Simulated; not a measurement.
Input and output of a one-shot G0W0 calculation on Zn2SeS as one 4-atom ordering (P3m1) on the wurtzite lattice (G0W0@PBE with 252 empty bands, a screening cutoff of 120 eV and a 6×6×2 mesh). The geometry is the r2SCAN minimum.

Input file:
```yaml
crystal:
  lattice:
    - [3.903016865, 0.0, 0.0]
    - [-1.9515084325, 3.3801117565, 0.0]
    - [0.0, 0.0, 6.4109016921]
  atoms:
    - { symbol: S, position: [0.6666666667, 0.3333333333, 0.0009316475] }
    - { symbol: Se, position: [0.3333333333, 0.6666666667, 0.4978310176] }
    - { symbol: Zn, position: [0.6666666667, 0.3333333333, 0.6368359448] }
    - { symbol: Zn, position: [0.3333333333, 0.6666666667, 0.1144013901] }
kpoints:
  mp_grid: { grid: [6, 6, 2] }
hamiltonian:
  xc: pbe
scf:
  occupations: { method: fixed }
gw:
  n_empty_bands: 252
  ecut_chi: 120
  qp_bands: [v2, c2]
  qp_kpoints: band_edges
  screening: { model: contour_deformation }
```

Command: `dft run input.yaml --threads 2 --pin off --max-ram 2211MiB --backend cpu --events-out ev --progress --plain --runs-dir out`. It took 7.4 min on 2 threads of Intel(R) Xeon(R) Processor @ 2.50GHz (Skylake/Cascade Lake) (shared host), load about 0.9 per core; peak host memory 0.82 GiB.

Abridged output:
```
Functional definition: PBE
Crystal: 4 atoms, lattice volume = 84.577 Å³
Basis set: ecut = 420 eV, 1677 PW (Γ)
Bands: 28, of which v1, the nominal top of the filled ones, is band 23 counted from 1 (22 counted from 0)
Symmetry: 6 space group operations
Space group: P3m1 (ITA 156)
k-points: 14 of 72 (time reversal used)
SCF converged after 7 iterations
Free energy (F): -13012.185159 eV
Fermi energy:    6.555821 eV
--- G₀W₀: contour deformation, 7 samples at zero and on the imaginary axis and 1 off it, 72 q-points, 252 empty bands' worth ---
    ik  band        ε_KS         Σx   Σc(E_QP)       V_xc       Z   E_QP_lin       E_QP  E_QP is
     0    22      6.5558   -21.9186     2.1684   -18.9432  0.7705     5.7359     5.7488  root
     0    23      6.5558   -21.9186     2.1684   -18.9432  0.7705     5.7359     5.7488  root
     0    24      8.0830    -9.4547    -3.8456   -13.6357  0.7953     8.4200     8.4183  root
     0    25      9.1870    -9.0299    -3.9315   -13.3344  0.7962     9.5622     9.5600  root
     1    22      6.3307   -21.1578     2.1578   -18.1589  0.7715     5.4748     5.4895  root
     1    23      6.3307   -21.1578     2.1578   -18.1589  0.7715     5.4748     5.4895  root
     1    24      9.3031    -8.7226    -4.1140   -13.2347  0.7891     9.7038     9.7012  root
     1    25      9.8543    -9.1294    -4.0227   -13.5406  0.7944    10.2453    10.2429  root
     2    22      6.0366   -22.0199     2.4503   -18.7415  0.7631     5.1939     5.2085  root
     2    23      6.2941   -21.6645     2.2472   -18.5929  0.7684     5.4556     5.4696  root
     2    24      9.2651   -10.0839    -3.8952   -14.3398  0.7852     9.6279     9.6258  root
     2    25     10.2163    -9.1389    -4.0813   -13.6175  0.7889    10.6162    10.6135  root
     3    22      5.2389   -20.3419     2.4449   -17.0060  0.7620     4.3284     4.3479  root
     3    23      5.9779   -20.7093     2.2313   -17.6133  0.7692     5.0968     5.1132  root
     3    24     10.1718    -9.0983    -4.3031   -13.8656  0.7805    10.6400    10.6360  root
     3    25     10.7143    -8.9786    -4.2117   -13.5887  0.7864    11.1155    11.1126  root
     4    22      5.3063   -20.8578     2.5265   -17.4595  0.7599     4.4168     4.4346  root
     4    23      5.8146   -21.1245     2.3829   -17.8866  0.7645     4.9433     4.9595  root
     4    24      9.8762    -8.4283    -3.9935   -12.7452  0.7901    10.2013    10.1996  root
     4    25     10.2876    -9.0006    -4.1270   -13.5142  0.7880    10.6768    10.6743  root
     5    22      4.7747   -20.2492     2.6076   -16.7281  0.7573     3.8398     3.8611  root
     5    23      5.3856   -20.0096     2.3709   -16.7392  0.7644     4.4665     4.4861  root
     5    24      9.8833    -8.3042    -4.0176   -12.6413  0.7910    10.2045    10.2028  root
     5    25     10.0542    -8.2059    -3.9275   -12.3924  0.7944    10.3143    10.3133  root
     6    22      4.6885   -20.2827     2.6799   -16.6818  0.7558     3.7455     3.7675  root
     6    23      5.5944   -20.8316     2.4332   -17.5317  0.7628     4.7105     4.7276  root
     6    24      9.7224    -8.3201    -3.8366   -12.4112  0.7943     9.9779     9.9768  root
     6    25     10.3114    -8.9406    -4.1664   -13.5181  0.7873    10.7255    10.7226  root
     7    22      4.9150   -20.1688     2.5242   -16.7435  0.7591     3.9938     4.0139  root
     7    23      5.1256   -19.6619     2.4232   -16.3273  0.7621     4.1935     4.2142  root
     7    24      9.5627    -8.2732    -3.8957   -12.4308  0.7945     9.8257     9.8246  root
     7    25      9.6468    -8.4402    -3.8369   -12.5284  0.7958     9.8991     9.8981  root
    12    22      4.1814   -19.4915     2.7124   -15.8247  0.7528     3.2009     3.2270  root
    12    23      4.3186   -20.6908     2.9944   -16.7355  0.7478     3.3309     3.3577  root
    12    24     10.4526    -6.6481    -3.7136   -10.4098  0.7995    10.5007    10.5006  root
    12    25     11.7565    -9.6978    -4.8475   -15.1838  0.7581    12.4052    12.3950  root
  […]
```

The points are ik 0 = (0, 0, 0) (Γ), ik 1 = (0, 0, -1/2) (A), ik 2 = (0, 1/6, 0), ik 3 = (0, 1/6, -1/2), ik 4 = (0, 1/3, 0), ik 5 = (0, 1/3, -1/2), ik 6 = (0, -1/2, 0) (M), ik 7 = (0, -1/2, -1/2) (L), ik 12 = (1/3, 1/3, 0) (K), ik 13 = (1/3, 1/3, -1/2) (H); band 23 is the last filled one.

G0W0 moves the gap on the mesh from 1.53 eV (PBE) to 2.67 eV (direct at Γ). Renormalisation factors Z lie between 0.75 and 0.80. G0W0 values are finite-basis, finite-mesh values.

(Calculated; spin-unpolarised; the phase may be known or hypothetical.)

Spin-orbit coupling is left out.

With a shallow d shell on the cation, G0W0 converges slowly in bands and cutoff, so these values are in doubt.
